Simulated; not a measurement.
# LaMg (CsCl type): zero-pressure volume and bulk modulus with rPW86-PBE + rVV10

Aim: take the cell of LaMg (CsCl type) to zero pressure with rPW86-PBE + rVV10, then fit an equation of state.

Program: an electronic-structure code. Level of theory: DFT rPW86-PBE + rVV10, scalar-relativistic, plane waves, PAW. These are calculated values, not measurements.

## (1) The starting structure

The structure is cubic, space group Pm-3m (No. 221). The conventional cell has a = 3.965 Å, b = 3.965 Å, c = 3.965 Å, α = 90.00°, β = 90.00°, γ = 90.00°. La (site symmetry m-3m) has 8 Mg at 3.43 Å as nearest neighbours. Around Mg (site symmetry m-3m) lie 8 La at 3.43 Å.

Coordinates:

```cif
data_structure
_symmetry_space_group_name_H-M 'Pm-3m'
_symmetry_Int_Tables_number 221
_cell_length_a 3.9650
_cell_length_b 3.9650
_cell_length_c 3.9650
_cell_angle_alpha 90.000
_cell_angle_beta 90.000
_cell_angle_gamma 90.000
_cell_volume 62.33
loop_
_atom_site_label
_atom_site_type_symbol
_atom_site_symmetry_multiplicity
_atom_site_Wyckoff_symbol
_atom_site_fract_x
_atom_site_fract_y
_atom_site_fract_z
_atom_site_occupancy
La1 La 1 a 0.00000 0.00000 0.00000 1
Mg1 Mg 1 b 0.50000 0.50000 0.50000 1
```

This cell comes from an earlier session at PBE: 31.167 Å³/atom at 0.06 GPa, on a 8×8×8 mesh, a metal on this mesh.

## (2) At the given cell

Contents of input.yaml:

```yaml
crystal:
  lattice:
    - [3.9649987888, 0.0, 0.0]
    - [0.0, 3.9649987888, 0.0]
    - [0.0, 0.0, 3.9649987888]
  atoms:
    - { symbol: La, position: [0.0, 0.0, 0.0] }
    - { symbol: Mg, position: [0.5, 0.5, 0.5] }
basis:
  ecutwfc: 420
  ecutrho_ratio: 4
kpoints:
  mp_grid: { grid: [8, 8, 8] }
hamiltonian:
  xc: { exchange: rpw86, correlation: pbe }
  dispersion: rvv10
scf:
  occupations: { method: gaussian, width: 0.05 }
output:
  forces: true
  stress: true
  eigenvalues: true
```

Command:

```console
$ dft run input.yaml --threads 4 --pin off --max-ram 6144MiB --backend cpu --events-out ev --progress --plain --runs-dir out
```

The log of the run, cut to the lines that bear on the results:

```text
Warning: RAYON_NUM_THREADS=4 ignored (pool sized by the plan → 4); use --threads N
[...]
Pseudopotentials: kind: paw
Pseudopotential: La, paw, valence charge 11, recommended cutoff 420 eV (normal), La.paw
Pseudopotential: Mg, paw, valence charge 10, recommended cutoff 420 eV (normal), Mg.paw
Functional definition: unnamed
[...]
Crystal: 2 atoms, lattice volume = 62.335 Å³
Basis set: ecut = 420 eV, 1213 PW (Γ), exchange–correlation on 54×54×54 points (8 copies of the dense FFT grid, shifted against one another)
Bands: 15, of which v1, the nominal top of the filled ones, is band 11 counted from 1 (10 counted from 0)
Symmetry: 48 space group operations
Space group: Pm-3m (ITA 221), of the structure as read, at distance tolerance 4.0e-5 Å
k-points: 35 of 512
[...]
rVV10 density: all electrons in the spheres
[...]
SCF iter   1: F=—  HF=-8234.312801 eV  |F-HF|=—  |Δ(HF+E_count)|=         —  Δρ=3.16e-3  dr2=1.25e-2  ethr=1.77e-3  ⟨swp⟩=4.1  Hψ=2315  notcnv=0
[...]
SCF iter   6: F=-8234.308315 eV  HF=-8234.308315 eV  |F-HF|=1.42e-8  |Δ(HF+E_count)|=   7.78e-8  Δρ=5.34e-6  dr2=1.10e-8  ethr=4.76e-10  ⟨swp⟩=6.5  Hψ=2534  notcnv=0
[...]
SCF converged after 6 iterations
Free energy (F): -8234.308315 eV
[...]
E sigma→0 (E₀):  -8234.306312 eV
Entropy (-TS):   -0.004007 eV (-2.004 meV/atom)
Fermi energy:    8.498712 eV
[...]
--- Forces (eV/Å), atoms counted from 1 ---
  atom   1  La    -0.00000000     0.00000000     0.00000000
  atom   2  Mg    -0.00000000     0.00000000     0.00000000
[...]
--- Stress (GPa, compression-positive) ---
       -0.141923      -0.000000       0.000000
        0.000000      -0.141923       0.000000
        0.000000       0.000000      -0.141923
  P = ⅓ Tr σ = -0.1419 GPa (-1.419 kbar)
--- Band table (eV; the first three rows and the last of 35) ---
  k-point 0: bands = ["-67.1170", "-33.8869", "-33.8869", "-33.8869", "-24.3523", "-7.8382", "-7.8382", "-7.8382", "3.6650", "7.9173", "7.9173", "10.1120", "10.1120", "10.1120", "10.1855"]
[...]
```

Wall time 1.1 s (4 threads of Arm Neoverse V1, shared host); peak memory 0.37 GiB.

Result: volume 31.167 Å³/atom, pressure -0.14 GPa, metallic.

## (3) Stepping to 31.043 Å³/atom

Edit input.yaml of step 2 so:

```diff
@@ -2,5 +2,5 @@
   lattice:
-    - [3.9649987888, 0.0, 0.0]
-    - [0.0, 3.9649987888, 0.0]
-    - [0.0, 0.0, 3.9649987888]
+    - [3.9597050592, 0.0, 0.0]
+    - [0.0, 3.9597050592, 0.0]
+    - [0.0, 0.0, 3.9597050592]
   atoms:
```

Command:

```console
$ dft run input.yaml --threads 4 --pin off --max-ram 6144MiB --backend cpu --events-out ev --progress --plain --runs-dir out
```

The log of the run, cut to the lines that bear on the results:

```text
Warning: RAYON_NUM_THREADS=4 ignored (pool sized by the plan → 4); use --threads N
[...]
Pseudopotentials: kind: paw
Pseudopotential: La, paw, valence charge 11, recommended cutoff 420 eV (normal), La.paw
Pseudopotential: Mg, paw, valence charge 10, recommended cutoff 420 eV (normal), Mg.paw
Functional definition: unnamed
[...]
Crystal: 2 atoms, lattice volume = 62.085 Å³
Basis set: ecut = 420 eV, 1213 PW (Γ), exchange–correlation on 54×54×54 points (8 copies of the dense FFT grid, shifted against one another)
Bands: 15, of which v1, the nominal top of the filled ones, is band 11 counted from 1 (10 counted from 0)
Symmetry: 48 space group operations
Space group: Pm-3m (ITA 221), of the structure as read, at distance tolerance 4.0e-5 Å
k-points: 35 of 512
[...]
rVV10 density: all electrons in the spheres
[...]
SCF iter   1: F=—  HF=-8234.312896 eV  |F-HF|=—  |Δ(HF+E_count)|=         —  Δρ=3.17e-3  dr2=1.26e-2  ethr=1.77e-3  ⟨swp⟩=4.1  Hψ=2316  notcnv=0
[...]
SCF iter   6: F=-8234.308429 eV  HF=-8234.308429 eV  |F-HF|=8.78e-9  |Δ(HF+E_count)|=   5.22e-8  Δρ=4.42e-6  dr2=8.68e-9  ethr=4.76e-10  ⟨swp⟩=6.2  Hψ=2522  notcnv=0
[...]
SCF converged after 6 iterations
Free energy (F): -8234.308429 eV
[...]
E sigma→0 (E₀):  -8234.306452 eV
Entropy (-TS):   -0.003954 eV (-1.977 meV/atom)
Fermi energy:    8.541163 eV
[...]
--- Forces (eV/Å), atoms counted from 1 ---
  atom   1  La    -0.00000000    -0.00000000     0.00000000
  atom   2  Mg     0.00000000    -0.00000000    -0.00000000
[...]
--- Stress (GPa, compression-positive) ---
        0.001546      -0.000000       0.000000
        0.000000       0.001546       0.000000
        0.000000       0.000000       0.001546
  P = ⅓ Tr σ = 0.0015 GPa (0.015 kbar)
--- Band table (eV; the first three rows and the last of 35) ---
  k-point 0: bands = ["-67.0690", "-33.8389", "-33.8389", "-33.8389", "-24.3012", "-7.7858", "-7.7858", "-7.7858", "3.7007", "7.9541", "7.9541", "10.1639", "10.1639", "10.1639", "10.2377"]
[...]
```

Run time: 1.1 s. Hardware: 4 threads of Arm Neoverse V1, shared host; peak memory 0.37 GiB.

In short: volume 31.043 Å³/atom, pressure 0.00 GPa, metallic.

## (4) Volume × 0.98 of the new zero

Edit input.yaml of step 3 so:

```diff
@@ -2,5 +2,5 @@
   lattice:
-    - [3.9597050592, 0.0, 0.0]
-    - [0.0, 3.9597050592, 0.0]
-    - [0.0, 0.0, 3.9597050592]
+    - [3.9331290567, 0.0, 0.0]
+    - [0.0, 3.9331290567, 0.0]
+    - [0.0, 0.0, 3.9331290567]
   atoms:
```

Command:

```console
$ dft run input.yaml --threads 4 --pin off --max-ram 6144MiB --backend cpu --events-out ev --progress --plain --runs-dir out
```

The log of the run, cut to the lines that bear on the results:

```text
Warning: RAYON_NUM_THREADS=4 ignored (pool sized by the plan → 4); use --threads N
[...]
Pseudopotentials: kind: paw
Pseudopotential: La, paw, valence charge 11, recommended cutoff 420 eV (normal), La.paw
Pseudopotential: Mg, paw, valence charge 10, recommended cutoff 420 eV (normal), Mg.paw
Functional definition: unnamed
[...]
Crystal: 2 atoms, lattice volume = 60.844 Å³
Basis set: ecut = 420 eV, 1213 PW (Γ), exchange–correlation on 54×54×54 points (8 copies of the dense FFT grid, shifted against one another)
Bands: 15, of which v1, the nominal top of the filled ones, is band 11 counted from 1 (10 counted from 0)
Symmetry: 48 space group operations
Space group: Pm-3m (ITA 221), of the structure as read, at distance tolerance 3.9e-5 Å
k-points: 35 of 512
[...]
rVV10 density: all electrons in the spheres
[...]
SCF iter   1: F=—  HF=-8234.310331 eV  |F-HF|=—  |Δ(HF+E_count)|=         —  Δρ=3.22e-3  dr2=1.29e-2  ethr=1.77e-3  ⟨swp⟩=4.1  Hψ=2321  notcnv=0
[...]
SCF iter   6: F=-8234.305533 eV  HF=-8234.305533 eV  |F-HF|=4.89e-10  |Δ(HF+E_count)|=   8.13e-8  Δρ=3.07e-6  dr2=5.94e-9  ethr=4.76e-10  ⟨swp⟩=6.7  Hψ=2655  notcnv=0
[...]
SCF converged after 6 iterations
Free energy (F): -8234.305533 eV
[...]
E sigma→0 (E₀):  -8234.303693 eV
Entropy (-TS):   -0.003680 eV (-1.840 meV/atom)
Fermi energy:    8.757184 eV
[...]
--- Forces (eV/Å), atoms counted from 1 ---
  atom   1  La    -0.00000000     0.00000000    -0.00000000
  atom   2  Mg     0.00000000    -0.00000000     0.00000000
[...]
--- Stress (GPa, compression-positive) ---
        0.757181       0.000000       0.000000
       -0.000000       0.757181       0.000000
        0.000000       0.000000       0.757181
  P = ⅓ Tr σ = 0.7572 GPa (7.572 kbar)
--- Band table (eV; the first three rows and the last of 35) ---
  k-point 0: bands = ["-66.8250", "-33.5950", "-33.5950", "-33.5950", "-24.0416", "-7.5195", "-7.5195", "-7.5195", "3.8839", "8.1415", "8.1415", "10.4276", "10.4276", "10.4276", "10.5029"]
[...]
```

It took 1 s on 4 threads of Arm Neoverse V1, shared host; peak memory 0.37 GiB.

In short: volume 30.422 Å³/atom, pressure 0.76 GPa, a metal on this mesh.

## (5) Volume × 1.02 of the new zero

Edit input.yaml of step 4 so:

```diff
@@ -2,5 +2,5 @@
   lattice:
-    - [3.9331290567, 0.0, 0.0]
-    - [0.0, 3.9331290567, 0.0]
-    - [0.0, 0.0, 3.9331290567]
+    - [3.9859290358, 0.0, 0.0]
+    - [0.0, 3.9859290358, 0.0]
+    - [0.0, 0.0, 3.9859290358]
   atoms:
```

Command:

```console
$ dft run input.yaml --threads 4 --pin off --max-ram 6144MiB --backend cpu --events-out ev --progress --plain --runs-dir out
```

The log of the run, cut to the lines that bear on the results:

```text
Warning: RAYON_NUM_THREADS=4 ignored (pool sized by the plan → 4); use --threads N
[...]
Pseudopotentials: kind: paw
Pseudopotential: La, paw, valence charge 11, recommended cutoff 420 eV (normal), La.paw
Pseudopotential: Mg, paw, valence charge 10, recommended cutoff 420 eV (normal), Mg.paw
Functional definition: unnamed
[...]
Crystal: 2 atoms, lattice volume = 63.327 Å³
Basis set: ecut = 420 eV, 1237 PW (Γ), exchange–correlation on 54×54×54 points (8 copies of the dense FFT grid, shifted against one another)
Bands: 15, of which v1, the nominal top of the filled ones, is band 11 counted from 1 (10 counted from 0)
Symmetry: 48 space group operations
Space group: Pm-3m (ITA 221), of the structure as read, at distance tolerance 4.0e-5 Å
k-points: 35 of 512
[...]
rVV10 density: all electrons in the spheres
[...]
SCF iter   1: F=—  HF=-8234.310199 eV  |F-HF|=—  |Δ(HF+E_count)|=         —  Δρ=3.12e-3  dr2=1.23e-2  ethr=1.77e-3  ⟨swp⟩=4.0  Hψ=2322  notcnv=0
[...]
SCF iter   6: F=-8234.305727 eV  HF=-8234.305727 eV  |F-HF|=2.26e-8  |Δ(HF+E_count)|=   1.50e-7  Δρ=7.17e-6  dr2=1.81e-8  ethr=4.76e-10  ⟨swp⟩=6.8  Hψ=2641  notcnv=0
[...]
SCF converged after 6 iterations
Free energy (F): -8234.305727 eV
[...]
E sigma→0 (E₀):  -8234.303622 eV
Entropy (-TS):   -0.004210 eV (-2.105 meV/atom)
Fermi energy:    8.332693 eV
[...]
--- Forces (eV/Å), atoms counted from 1 ---
  atom   1  La     0.00000000     0.00000000    -0.00000000
  atom   2  Mg     0.00000000     0.00000000     0.00000000
[...]
--- Stress (GPa, compression-positive) ---
       -0.688289      -0.000000       0.000000
       -0.000000      -0.688289       0.000000
        0.000000       0.000000      -0.688289
  P = ⅓ Tr σ = -0.6883 GPa (-6.883 kbar)
--- Band table (eV; the first three rows and the last of 35) ---
  k-point 0: bands = ["-67.3056", "-34.0755", "-34.0755", "-34.0755", "-24.5526", "-8.0430", "-8.0430", "-8.0430", "3.5258", "7.7732", "7.7732", "9.9091", "9.9091", "9.9091", "9.9813"]
[...]
```

Run time: 1.1 s. Hardware: 4 threads of Arm Neoverse V1, shared host; peak memory 0.37 GiB.

Result: volume 31.663 Å³/atom, pressure -0.69 GPa, a metal on this mesh.

## (6) Volume × 0.96 of the new zero

Edit input.yaml of step 5 so:

```diff
@@ -2,5 +2,5 @@
   lattice:
-    - [3.9859290358, 0.0, 0.0]
-    - [0.0, 3.9859290358, 0.0]
-    - [0.0, 0.0, 3.9859290358]
+    - [3.9061889711, 0.0, 0.0]
+    - [0.0, 3.9061889711, 0.0]
+    - [0.0, 0.0, 3.9061889711]
   atoms:
```

Command:

```console
$ dft run input.yaml --threads 4 --pin off --max-ram 6144MiB --backend cpu --events-out ev --progress --plain --runs-dir out
```

The log of the run, cut to the lines that bear on the results:

```text
Warning: RAYON_NUM_THREADS=4 ignored (pool sized by the plan → 4); use --threads N
[...]
Pseudopotentials: kind: paw
Pseudopotential: La, paw, valence charge 11, recommended cutoff 420 eV (normal), La.paw
Pseudopotential: Mg, paw, valence charge 10, recommended cutoff 420 eV (normal), Mg.paw
Functional definition: unnamed
[...]
Crystal: 2 atoms, lattice volume = 59.602 Å³
Basis set: ecut = 420 eV, 1189 PW (Γ), exchange–correlation on 54×54×54 points (8 copies of the dense FFT grid, shifted against one another)
Bands: 15, of which v1, the nominal top of the filled ones, is band 11 counted from 1 (10 counted from 0)
Symmetry: 48 space group operations
Space group: Pm-3m (ITA 221), of the structure as read, at distance tolerance 3.9e-5 Å
k-points: 35 of 512
[...]
rVV10 density: all electrons in the spheres
[...]
SCF iter   1: F=—  HF=-8234.301505 eV  |F-HF|=—  |Δ(HF+E_count)|=         —  Δρ=3.29e-3  dr2=1.33e-2  ethr=1.77e-3  ⟨swp⟩=4.1  Hψ=2318  notcnv=0
[...]
SCF iter   6: F=-8234.296509 eV  HF=-8234.296510 eV  |F-HF|=1.45e-8  |Δ(HF+E_count)|=   1.67e-7  Δρ=6.72e-6  dr2=2.03e-8  ethr=4.76e-10  ⟨swp⟩=6.9  Hψ=2715  notcnv=0
[...]
SCF converged after 6 iterations
Free energy (F): -8234.296509 eV
[...]
E sigma→0 (E₀):  -8234.294812 eV
Entropy (-TS):   -0.003396 eV (-1.698 meV/atom)
Fermi energy:    8.981308 eV
[...]
--- Forces (eV/Å), atoms counted from 1 ---
  atom   1  La     0.00000000     0.00000000    -0.00000000
  atom   2  Mg     0.00000000    -0.00000000    -0.00000000
[...]
--- Stress (GPa, compression-positive) ---
        1.585560      -0.000000       0.000000
        0.000000       1.585560       0.000000
        0.000000       0.000000       1.585560
  P = ⅓ Tr σ = 1.5856 GPa (15.856 kbar)
--- Band table (eV; the first three rows and the last of 35) ---
  k-point 0: bands = ["-66.5728", "-33.3429", "-33.3429", "-33.3429", "-23.7733", "-7.2437", "-7.2437", "-7.2437", "4.0758", "8.3358", "8.3358", "10.7009", "10.7009", "10.7009", "10.7774"]
[...]
```

It took 1 s on 4 threads of Arm Neoverse V1, shared host; peak memory 0.36 GiB.

Read off: volume 29.801 Å³/atom, pressure 1.59 GPa, a metal on this mesh.

## (7) Volume × 1.04 of the new zero

Edit input.yaml of step 6 so:

```diff
@@ -2,5 +2,5 @@
   lattice:
-    - [3.9061889711, 0.0, 0.0]
-    - [0.0, 3.9061889711, 0.0]
-    - [0.0, 0.0, 3.9061889711]
+    - [4.0118124171, 0.0, 0.0]
+    - [0.0, 4.0118124171, 0.0]
+    - [0.0, 0.0, 4.0118124171]
   atoms:
```

Command:

```console
$ dft run input.yaml --threads 4 --pin off --max-ram 6144MiB --backend cpu --events-out ev --progress --plain --runs-dir out
```

The log of the run, cut to the lines that bear on the results:

```text
Warning: RAYON_NUM_THREADS=4 ignored (pool sized by the plan → 4); use --threads N
[...]
Pseudopotentials: kind: paw
Pseudopotential: La, paw, valence charge 11, recommended cutoff 420 eV (normal), La.paw
Pseudopotential: Mg, paw, valence charge 10, recommended cutoff 420 eV (normal), Mg.paw
Functional definition: unnamed
[...]
Crystal: 2 atoms, lattice volume = 64.569 Å³
Basis set: ecut = 420 eV, 1237 PW (Γ), exchange–correlation on 54×54×54 points (8 copies of the dense FFT grid, shifted against one another)
Bands: 15, of which v1, the nominal top of the filled ones, is band 11 counted from 1 (10 counted from 0)
Symmetry: 48 space group operations
Space group: Pm-3m (ITA 221), of the structure as read, at distance tolerance 4.0e-5 Å
k-points: 35 of 512
[...]
rVV10 density: all electrons in the spheres
[...]
SCF iter   1: F=—  HF=-8234.302273 eV  |F-HF|=—  |Δ(HF+E_count)|=         —  Δρ=3.06e-3  dr2=1.19e-2  ethr=1.77e-3  ⟨swp⟩=4.2  Hψ=2347  notcnv=0
[...]
SCF iter   6: F=-8234.297912 eV  HF=-8234.297912 eV  |F-HF|=1.48e-8  |Δ(HF+E_count)|=   3.79e-7  Δρ=7.08e-6  dr2=3.70e-8  ethr=4.76e-10  ⟨swp⟩=4.7  Hψ=2472  notcnv=0
[...]
SCF converged after 6 iterations
Free energy (F): -8234.297912 eV
[...]
E sigma→0 (E₀):  -8234.295694 eV
Entropy (-TS):   -0.004437 eV (-2.219 meV/atom)
Fermi energy:    8.131383 eV
[...]
--- Forces (eV/Å), atoms counted from 1 ---
  atom   1  La    -0.00000000    -0.00000000     0.00000000
  atom   2  Mg     0.00000000    -0.00000000     0.00000000
[...]
--- Stress (GPa, compression-positive) ---
       -1.318300       0.000000       0.000000
        0.000000      -1.318300       0.000000
        0.000000       0.000000      -1.318300
  P = ⅓ Tr σ = -1.3183 GPa (-13.183 kbar)
--- Band table (eV; the first three rows and the last of 35) ---
  k-point 0: bands = ["-67.5354", "-34.3052", "-34.3052", "-34.3052", "-24.7961", "-8.2918", "-8.2918", "-8.2918", "3.3585", "7.5986", "7.5986", "9.6629", "9.6629", "9.6629", "9.7332"]
[...]
```

It took 1.1 s on 4 threads of Arm Neoverse V1, shared host; peak memory 0.37 GiB.

This gives: volume 32.284 Å³/atom, pressure -1.32 GPa, metallic.

## (8) Energy and pressure against volume

Energies have the smearing extrapolated to zero and count from the lowest point.

```csv
volume (Å³/atom),energy (meV/atom),pressure (GPa)
29.801,5.82,1.59
30.422,1.38,0.76
31.043,0.00,0.00
31.663,1.41,-0.69
32.284,5.38,-1.32
```

volume (Å³/atom), energy (meV/atom) and a bar:
```
    29.80        5.8 ##############################
    30.42        1.4 #######
    31.04        0.0 
    31.66        1.4 #######
    32.28        5.4 ############################
```

## (9) Results

| quantity | value |
| --- | --- |
| V0 | 31.029 Å³/atom |
| B0 | 36 GPa |
| gap on the mesh | none (metal) |
| time in all | 6.3 s |

What this shows: rPW86-PBE + rVV10 puts the minimum at 31.03 Å³/atom, -0.4 % from the cell given, the zero-pressure cell of PBE, with a bulk modulus of 36 GPa. The PAW datasets were made for PBE.
